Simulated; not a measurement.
Method: DFT PBE, scalar-relativistic, plane waves, PAW. All cells share a 420 eV cutoff and Γ-centred k meshes spaced at most about 0.3 Å⁻¹ (about 0.25 or finer for metals, 2π included). Spin is collinear in cells that carry moments; the others ran without spin or lost their moments.

All energies are static (0 K, no zero-point motion).

Two forms of InWS4 were relaxed alike.

A. (no moments)

```yaml
crystal:
  lattice:
    - [4.36685, 0.00000, 0.00000]
    - [-2.18343, 3.78180, 0.00000]
    - [0.00000, 0.00000, 8.33840]
  atoms:
    - { symbol: In, position: [0.00000, 0.00000, 0.42393] }
    - { symbol: W, position: [0.00000, 0.00000, 0.75323] }
    - { symbol: S, position: [0.33333, 0.66667, 0.75769] }
    - { symbol: S, position: [0.66667, 0.33333, 0.75769] }
    - { symbol: S, position: [0.33333, 0.66667, 0.26390] }
    - { symbol: S, position: [0.66667, 0.33333, 0.26390] }
```

B. (parallel moments up to 0.7 μB)

```yaml
crystal:
  lattice:
    - [4.25962, 0.00000, 0.00000]
    - [0.00000, 4.25962, 0.00000]
    - [0.00000, 0.00000, 6.41930]
  atoms:
    - { symbol: In, position: [0.50000, 0.50000, 0.50000] }
    - { symbol: S, position: [0.50000, 0.00000, 0.77930] }
    - { symbol: S, position: [0.00000, 0.50000, 0.22070] }
    - { symbol: S, position: [0.50000, 0.00000, 0.22070] }
    - { symbol: S, position: [0.00000, 0.50000, 0.77930] }
    - { symbol: W, position: [0.00000, 0.00000, 0.00000] }
```

Task: Which form is favoured at zero pressure, and by what margin per atom?

Result: B is lower, by 0.42 eV/atom. A has space group P6mm (No. 183), 23.0 Å³/atom and no gap on its mesh; B has In and W ordered on fluorite sites, space group P4/mmm (No. 123), 19.4 Å³/atom and no gap. Counting S atoms around In and W (those within 1.25 times the shortest such distance or 1.15 times the sum of covalent radii, 1.27 where that leaves under three), A has In 6, W 6 and B has In 8, W 8. Their magnetic states differ too, which can make part of the margin. In A, around In lie 1 W at 2.75 Å and 6 S at 2.85 Å; W is surrounded by 6 S at 2.52 Å and 1 In at 2.75 Å; around S on its first site lie 3 S at 2.52 Å and 3 W at 2.52 Å; 1 more site not described. In B, In is surrounded by 8 S at 2.78 Å; around S lie 2 W at 2.56 Å, 2 In at 2.78 Å, 1 S at 2.83 Å and 4 S at 3.01 Å; around W lie 8 S at 2.56 Å. Both come from invented guesses.

Weakly bound directions are ill-defined at this level, which has no dispersion term (P6mm), and this can change margins and order among such cells. These runs have no spin–orbit coupling, which can matter for W. In P6mm an odd number of electrons in the primitive cell allows no gap without spin; a larger cell or a magnetic state could open one. A magnetic state wasn't ruled out in cells without spin, among them P6mm. Another magnetic order may lie lower. Cells relaxed within their symmetry can be saddle points.
